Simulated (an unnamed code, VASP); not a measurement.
# Si48C47 (V_C) in two plane-wave programs, part 2 of 2

Wanted: the spread between two codes on one cell, functional and k mesh. Of the first pair: The structure shown is the start of the unnamed-code relaxation below; VASP solves that cell, so the two are compared at the walk's first step.

VASP 6.6.1 and the unnamed code.

So far. Step 3 (VASP: single point, r2SCAN, start cell, pair 1): The run ends at a pressure of 3.69 GPa, with forces up to 2.3 eV/Å.

## Step 6: VASP: single point, r2SCAN, relaxed atoms in a fixed cell, pair 2

Level of this step: r2SCAN, spin-polarised from a ferromagnetic start; plane waves and PAW (Si, C) (VASP).

The same cell, functional and mesh now go to VASP, with its own data sets.

INCAR reads:

```
SYSTEM = Si48C47
PREC = Accurate
ENCUT = 580
EDIFF = 1E-06
NELM = 200
ISMEAR = 0
SIGMA = 0.01
LREAL = Auto
ALGO = Normal
METAGGA = R2SCAN
LASPH = .TRUE.
NELECT = 382
NBANDS = 264
ISPIN = 2
MAGMOM = 0 0 0 0 0 0 0 0 0.01 0.01 0 0 0 0 0 0 0 0 0.01 0 0 0 0.01 0 0.01 0.01 0.04 0.04 0 0 0.03 0 0 0 0 0 0 0 0 0 0 0 0.03 0 0 0 0 0 0 0 0 0 0 0 0 0 0.01 0 0 0.02 0 0 0.01 0 0 0 0.01 0 0 0 0.03 0 0.01 0.02 0.02 0 0 0.03 0 0 0 0 0 0 -0 0.01 0 0 0.02 0 0 0 0 0 0
LORBIT = 11
LWAVE = .FALSE.
LCHARG = .FALSE.
ISIF = 2
ISYM = 0
NUPDOWN = 2
GGA_COMPAT = .FALSE.
LMIXTAU = .TRUE.
NCORE = 2
```

POSCAR reads:

```
Si48C47
1.0
    0.0000000000      6.5348887200      6.5348887200
    8.7131849600      0.0000000000      8.7131849600
    8.7131849600      8.7131849600      0.0000000000
Si C
48 47
Direct
    0.9997923382      0.9999619490      0.0000422865
    0.9989469777      0.0005022957      0.2498893674
    0.9968261136      0.0016426322      0.5000111811
[... 3 atom lines left out ...]
    0.0022707498      0.2479984499      0.5009086682
[... 1 atom line left out ...]
    0.0048876406      0.5003868273      0.9963157571
    0.9946564821      0.4999493132      0.2538737674
    0.9996446173      0.5001682286      0.5004059879
    0.0041412591      0.5011571850      0.7479626358
[... 2 atom lines left out ...]
    0.9951846230      0.7510767794      0.5002378447
    0.0011159952      0.7495322716      0.7488859370
[... 1 atom line left out ...]
    0.3320985471      0.9991676168      0.2511859100
    0.3334970531      0.9962177466      0.5003868463
[... 1 atom line left out ...]
    0.3339236673      0.2511786716      0.9989836586
[... 1 atom line left out ...]
    0.3330886771      0.2527693500      0.5003023573
    0.3345571660      0.2530060498      0.7482127144
    0.3332188941      0.4997728917      0.0015809126
    0.3322885317      0.5006242590      0.2492530767
    0.3337408343      0.5173720313      0.4924032425
    0.3585476169      0.5041000225      0.7359124285
[... 1 atom line left out ...]
    0.3324921137      0.7512958145      0.2477004651
    0.3202050141      0.7382458113      0.5043111757
    0.3339384555      0.7486609882      0.7497652702
[... 6 atom lines left out ...]
    0.6649797053      0.2522448247      0.5007468802
    0.6688611328      0.2475878515      0.7512235046
[... 1 atom line left out ...]
    0.6655826404      0.5009862615      0.2509689452
    0.6526886931      0.4917870479      0.5188383593
    0.6693032955      0.5001778442      0.7512605164
[... 1 atom line left out ...]
    0.6634672430      0.7482514795      0.2532935641
    0.6637693297      0.7478379851      0.5013488242
[... 8 atom lines left out ...]
    0.0841132947      0.3134895487      0.8120757997
[... 2 atom lines left out ...]
    0.0806701551      0.5644374561      0.5614095819
    0.0938272836      0.5623020956      0.8067941620
[... 1 atom line left out ...]
    0.0813401907      0.8133654169      0.3122461159
    0.0725804398      0.8170801852      0.5628889265
    0.0832543044      0.8116443681      0.8131796563
[... 6 atom lines left out ...]
    0.4153750275      0.3197131699      0.5614810739
    0.4191880225      0.3128057104      0.8118177743
[... 1 atom line left out ...]
    0.4165621618      0.5653330870      0.3059582705
    0.4197078475      0.5627205793      0.8167134677
[... 1 atom line left out ...]
    0.4140776005      0.8120701515      0.3128942760
    0.4142417525      0.8070963292      0.5626096517
[... 6 atom lines left out ...]
    0.7491218002      0.3134856759      0.3128861649
    0.7560496409      0.3057244329      0.5652887948
    0.7507951904      0.3121721426      0.8134961322
[... 1 atom line left out ...]
    0.7419771029      0.5616106269      0.3203102522
    0.7514673166      0.5614594808      0.5646885913
[... 2 atom lines left out ...]
    0.7480392624      0.8121092933      0.3136579132
[... 1 atom line left out ...]
    0.7496871702      0.8126055537      0.8128708465
```

KPOINTS reads:

```
Points of the shifted mesh
1
Reciprocal
 0.2500000000  0.2500000000  0.2500000000 1
```

PAW data sets: Si and C (PBE family, release 64).

The run is started by

```bash
$ mpirun -np 8 vasp_std
```

The program printed:

```text
[banner, memory and clock lines left out]
running    8 mpi-ranks, on    1 nodes
[...]
[... a notice as in an earlier step ...]

 LDA part: xc-table for (None), standard interpolation
 POSCAR, INCAR and KPOINTS ok, starting setup
[...]
entering main loop
       N       E                     dE             d eps       ncg     rms          rms(c)
DAV:   1     0.106365360345E+04    0.10637E+04   -0.19146E+05  1056   0.147E+03
DAV:   2    -0.888293345560E+03   -0.19519E+04   -0.18328E+04  1280   0.251E+02
DAV:   3    -0.103217753632E+04   -0.14388E+03   -0.14212E+03  1296   0.624E+01
DAV:   4    -0.103544575310E+04   -0.32682E+01   -0.32532E+01  1288   0.102E+01
DAV:   5    -0.103552892737E+04   -0.83174E-01   -0.83057E-01  1256   0.155E+00BRMIX: very serious problems
 the old and the new charge density differ
 old charge density:   380.00000 new  382.00000
    0.629E+01
DAV:   6    -0.936631790807E+03    0.98897E+02   -0.26303E+02  1160   0.234E+01    0.355E+01
DAV:   7    -0.886053272941E+03    0.50579E+02   -0.18442E+01  1232   0.820E+00    0.146E+01
DAV:   8    -0.894788351331E+03   -0.87351E+01   -0.13254E+01  1152   0.758E+00    0.830E+00
DAV:   9    -0.888114011273E+03    0.66743E+01   -0.39654E+00  1128   0.492E+00    0.377E+00
[...]
DAV:  19    -0.892484257746E+03   -0.66516E-04   -0.62068E-05  1192   0.158E-02    0.721E-03
DAV:  20    -0.892484260163E+03   -0.24174E-05   -0.62949E-06  1096   0.491E-03    0.116E-02
DAV:  21    -0.892484259602E+03    0.56143E-06   -0.54737E-07   624   0.152E-03
   1 F= -.89248426E+03 E0= -.89248426E+03  d E =-.550954E-12  mag=     2.0000
```

Parts of OUTCAR (step 6):

```text
  FREE ENERGIE OF THE ION-ELECTRON SYSTEM (eV)
  ---------------------------------------------------
  free  energy   TOTEN  =      -892.4842596018 eV

  energy  without entropy=     -892.4842596018  energy(sigma->0) =     -892.48425960

 magnetization (x)
# of ion       s       p       d       tot
------------------------------------------
    1        0.000   0.003   0.000   0.003
    2        0.000   0.003   0.000   0.003
    3        0.001   0.005   0.000   0.006
    4        0.000   0.002   0.000   0.003
    5        0.000   0.003   0.000   0.003
    6        0.001   0.003   0.000   0.003
    7        0.001   0.005   0.000   0.006
    8        0.000   0.002   0.000   0.003
    9        0.002   0.007   0.000   0.009
   10        0.001   0.006   0.000   0.008
   11        0.001   0.001   0.000   0.002
   12        0.000   0.002   0.000   0.002
   13        0.000   0.002   0.000   0.003
[...]
--------------------------------------------------
tot          0.208   0.410   0.000   0.618
```

The run ends at a pressure of 2.69 GPa, with forces up to 0.017 eV/Å.

## Step 7: Differences

What differs besides the data sets and the points named for the pairs above, as far as they apply: site moments are counted in spheres of each program's own size. Total energies have different zeros and are not compared.

Compared:

```tsv
quantity	unnamed code	VASP	difference
total moment, fixed by the input (μB)	2.00	2.00	0.00
moment on Si27 (μB)	0.04	0.07	-0.03
moment on Si28 (μB)	0.04	0.06	-0.02
moment on Si31 (μB)	0.03	0.05	-0.02
```

The largest component of a force difference here is 11 meV/Å. The cell carries a charge of -2 e against a uniform background, so its pressure also hangs on how the neutralising background is counted, and in a defect's cell a gap may be the spacing between its levels.

## Step 8: What came out

| Item | Value |
| --- | --- |
| r.m.s. force difference (single point, r2SCAN, start cell, pair 1) | 1.1 % of the r.m.s. force |
| difference in moment on Si27 (single point, r2SCAN, relaxed atoms in a fixed cell, pair 2) | -0.029 μB |

The r.m.s. force difference is 1.1 % of the r.m.s. force (single point, r2SCAN, start cell, pair 1), within the 3 % picked in this series as the mark of a large difference. The single point, r2SCAN, relaxed atoms in a fixed cell, pair 2 pair compares unlike magnetic states, so its differences don't measure the programs. How closely two codes agree says nothing of how well the functional describes the real material.

[Lines on the potential files, build, host, timing and source positions are cut from VASP's logs without a mark.]

[Logs are printed without paths, hosts, clocks, repeated set-up lines and the standing remarks that a program may print on its own settings, such as how far it seeks lower states.]

[Hosts, paths, dates, database ids (printed as entryN), source tags and the programs' standing remarks are cut or masked in the printed files.]

[VASP runs that did not converge can be left out without a line of their own.]
